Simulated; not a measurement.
Input and command of a calculation (plane waves; scalar-relativistic PAW potentials unless the input names others):

```yaml
crystal:
  lattice:
    - [3.8779539046, 0.0, 0.0]
    - [-1.9389769523, 3.3584065961, 0.0]
    - [0.0, 0.0, 32.0]
  atoms:
    - { symbol: La, position: [0.0, 0.0, 0.5021252167], spin: 0.36 }
    - { symbol: Cl, position: [0.3333333333, 0.6666666667, 0.55897846] }
    - { symbol: Br, position: [0.3333333333, 0.6666666667, 0.4388963232] }
  periodic: [true, true, false]
  symmetry: { detect: false }
basis:
  ecutwfc: 420
kpoints:
  mp_grid: { grid: [9, 9, 1] }
hamiltonian:
  xc: pbe
  dispersion: d3bj
scf:
  occupations: { method: gaussian, width: 0.02 }
  lower_state_search: "off"
output:
  forces: true
  eigenvalues: true
  stress: true
magnetization:
  spin_polarized: true
```

```bash
dft run input.yaml --threads 4 --pin off --max-ram 10240MiB --backend cpu --events-out ev --progress --plain --runs-dir out
```

Abridged log:
```
Basis set: ecut = 420 eV, 8207 PW (Γ), exchange–correlation on 54×54×432 points (8 copies of the dense FFT grid, shifted against one another)
Bands: 17, of which v1, the nominal top of the filled ones, is band 13 counted from 1 (12 counted from 0)
Symmetry: 1 space group operations
k-points: 41 of 81 (time reversal used)
SCF iter   1: F=—  HF=-10119.268838 eV  |F-HF|=—  |Δ(HF+E_count)|=         —  Δρ=5.80e-3 (↑5.80e-3 ↓5.22e-3)  dr2=1.22e0  dr2_m=1.32e-2  M=0.434 μB ∫|m|=0.434 μB  β_m=0.30  ethr=3.10e-3  ⟨swp⟩=10.8  Hψ=11203  notcnv=0
spin=Collinear: LDOS preconditioning applied to the charge; magnetization (m = ρ↑ − ρ↓) channel mixes plain (no charge-response kernel on spin).
SCF iter   2: F=—  HF=-10119.079778 eV  |F-HF|=—  |Δ(HF+E_count)|=   1.89e-1  Δρ=4.01e-3 (↑4.01e-3 ↓3.36e-3)  dr2=4.74e-1  dr2_m=1.40e-2  M=0.654 μB ∫|m|=0.655 μB  β_m=1.00  ethr=3.10e-3  ⟨swp⟩=3.4  Hψ=3013  notcnv=0  defer=21
SCF iter   3: F=—  HF=-10119.077774 eV  |F-HF|=—  |Δ(HF+E_count)|=   2.00e-3  Δρ=2.64e-3 (↑2.64e-3 ↓2.05e-3)  dr2=4.28e-2  dr2_m=1.22e-2  M=0.987 μB ∫|m|=0.990 μB  β_m=1.00  ethr=1.90e-3  ⟨swp⟩=4.1  Hψ=3449  notcnv=0  defer=21
SCF iter   4: F=—  HF=-10119.138884 eV  |F-HF|=—  |Δ(HF+E_count)|=   6.11e-2  Δρ=8.58e-4 (↑8.58e-4 ↓6.34e-4)  dr2=8.93e-3  dr2_m=6.44e-4  M=1.000 μB ∫|m|=1.011 μB  β_m=0.30  ethr=1.71e-4  ⟨swp⟩=4.4  Hψ=3716  notcnv=0  defer=30
SCF iter   5: F=—  HF=-10119.141068 eV  |F-HF|=—  |Δ(HF+E_count)|=   2.18e-3  Δρ=5.13e-4 (↑5.13e-4 ↓3.71e-4)  dr2=2.21e-3  dr2_m=3.18e-4  M=1.000 μB ∫|m|=1.011 μB  β_m=1.00  ethr=3.57e-5  ⟨swp⟩=3.5  Hψ=3386  notcnv=0  defer=37
SCF iter   6: F=—  HF=-10119.143016 eV  |F-HF|=—  |Δ(HF+E_count)|=   1.95e-3  Δρ=2.18e-4 (↑2.18e-4 ↓1.80e-4)  dr2=5.90e-4  dr2_m=1.71e-5  M=1.000 μB ∫|m|=1.014 μB  β_m=1.00  ethr=8.83e-6  ⟨swp⟩=3.6  Hψ=3162  notcnv=0  defer=40
SCF iter   7: F=—  HF=-10119.143256 eV  |F-HF|=—  |Δ(HF+E_count)|=   2.40e-4  Δρ=8.74e-5 (↑8.74e-5 ↓7.80e-5)  dr2=1.94e-4  dr2_m=1.68e-6  M=1.000 μB ∫|m|=1.014 μB  β_m=0.30  ethr=2.36e-6  ⟨swp⟩=2.9  Hψ=2559  notcnv=0  defer=35
SCF iter   8: F=—  HF=-10119.143272 eV  |F-HF|=—  |Δ(HF+E_count)|=   1.59e-5  Δρ=3.63e-5 (↑3.63e-5 ↓3.03e-5)  dr2=1.18e-5  dr2_m=9.85e-7  M=1.000 μB ∫|m|=1.014 μB  β_m=1.00  ethr=7.75e-7  ⟨swp⟩=2.8  Hψ=2461  notcnv=0  defer=35
SCF iter   9: F=—  HF=-10119.143363 eV  |F-HF|=—  |Δ(HF+E_count)|=   9.08e-5  Δρ=1.11e-5 (↑1.11e-5 ↓1.03e-5)  dr2=1.19e-6  dr2_m=7.29e-8  M=1.000 μB ∫|m|=1.014 μB  β_m=0.30  ethr=4.73e-8  ⟨swp⟩=3.4  Hψ=3091  notcnv=0  defer=35
SCF iter  10: F=—  HF=-10119.143366 eV  |F-HF|=—  |Δ(HF+E_count)|=   3.00e-6  Δρ=5.37e-6 (↑5.37e-6 ↓4.60e-6)  dr2=1.35e-7  dr2_m=3.68e-8  M=1.000 μB ∫|m|=1.014 μB  β_m=0.30  ethr=4.75e-9  ⟨swp⟩=2.9  Hψ=2806  notcnv=0  defer=35
Mixer restart at iter 10: flushing history
spin-set hold released at iteration 10 (settled: charge residual and site-moment steps within their bounds): the magnetisation degrees of freedom join the quasi-Newton model from the next iteration; the mixer history was flushed
SCF iter  11: F=—  HF=-10119.143367 eV  |F-HF|=—  |Δ(HF+E_count)|=   1.38e-6  Δρ=3.43e-6 (↑3.38e-6 ↓3.43e-6)  dr2=5.30e-8  dr2_m=1.92e-8  M=1.000 μB ∫|m|=1.014 μB  β_m=0.65  ethr=5.39e-10  ⟨swp⟩=3.0  Hψ=2816  notcnv=0  defer=35
SCF iter  12: F=—  HF=-10119.143369 eV  |F-HF|=—  |Δ(HF+E_count)|=   1.67e-6  Δρ=2.49e-6 (↑2.49e-6 ↓1.77e-6)  dr2=4.06e-7  dr2_m=2.08e-9  M=1.000 μB ∫|m|=1.014 μB  β_m=0.47  ethr=2.12e-10  ⟨swp⟩=3.1  Hψ=3416  notcnv=0  defer=35
SCF iter  13: F=-10119.143369 eV  HF=-10119.143369 eV  |F-HF|=2.25e-8  |Δ(HF+E_count)|=   8.24e-8  Δρ=6.45e-7 (↑6.45e-7 ↓6.37e-7)  dr2=2.48e-8  dr2_m=6.95e-10  M=1.000 μB ∫|m|=1.014 μB  β_m=0.41  ethr=2.12e-10  ⟨swp⟩=10.7  Hψ=9174  notcnv=0
SCF iter  14: F=-10119.143369 eV  HF=-10119.143369 eV  |F-HF|=5.68e-9  |Δ(HF+E_count)|=   2.48e-9  Δρ=3.98e-7 (↑3.98e-7 ↓3.93e-7)  dr2=6.52e-9  dr2_m=3.12e-10  M=1.000 μB ∫|m|=1.014 μB  β_m=0.33  ethr=9.93e-11  ⟨swp⟩=2.9  Hψ=5171  notcnv=0
SCF iter  15: F=-10119.143369 eV  HF=-10119.143369 eV  |F-HF|=2.26e-10  |Δ(HF+E_count)|=   1.01e-9  Δρ=2.61e-7 (↑2.61e-7 ↓2.57e-7)  dr2=1.46e-10  dr2_m=2.13e-10  M=1.000 μB ∫|m|=1.014 μB  ethr=2.61e-11  ⟨swp⟩=2.5  Hψ=4910  notcnv=0
SCF 1 converged in 15 iterations: F = -10119.143369 eV  dr2 = 1.46e-10
SCF converged after 15 iterations
Magnetization: 1.0000 μB (13.0000 up, 12.0000 down)
Absolute magnetization: 1.0137 μB (∫|ρ↑−ρ↓|, with the PAW one-centre terms)
Spin contamination: 0.0021 ħ² per cell (⟨S²⟩ above its minimum at these occupations)
Per-site moments (μB) at R_I (Å): [(0.32753239, 1.19002556), (0.02489900, 1.19002556), (0.01525079, 1.24481295)]
Free energy (F): -10119.143369 eV
Harris-Foulkes:  -10119.143369 eV  (|F-HF|=2.26e-10)
Internal energy: -10119.143369 eV  (E = F + TS)
E sigma→0 (E₀):  -10119.143369 eV
Fermi energy:    -4.002908 eV
  E_disp       = -0.607914  (pairwise vdW)
--- Forces (eV/Å), atoms counted from 1 ---
  atom   1  La    -0.00000001     0.00000002    -0.00085320
  atom   2  Cl     0.00000001     0.00000001     0.00046540
  atom   3  Br     0.00000000    -0.00000003     0.00038589
--- 2D stress c σ (N/m, compression-positive) ---
        2.000655       0.000000       0.000000
        0.000000       2.000655       0.000000
        0.000000       0.000000       0.000000
  P = ½ c Tr σ = 2.0007 N/m
```

Apart from outputs and empty bands, the input differs from a reference run on usual settings in crystal.symmetry: left out → {"detect": false}. The reference, at the same geometry (not necessarily relaxed), gave largest force 0.001 eV/Å, gap on the mesh 0.42 eV. This run converged in 15 SCF iterations with the reference's energy to 0.01 meV/atom, largest force 0.001 eV/Å, gap on the mesh 0.42 eV.

Spin-orbit coupling is left out, which matters for the bands of heavy elements. Empty f levels come out too low without a Hubbard U and can form the conduction band's edge or flat bands above it. The sheet is a generated trial structure of the 1H type, which may not exist.

Time: 7.6 s on 4 threads of AMD EPYC 9R45 96-Core Processor (Zen 5), on a shared host, peak memory 1.1 GiB.
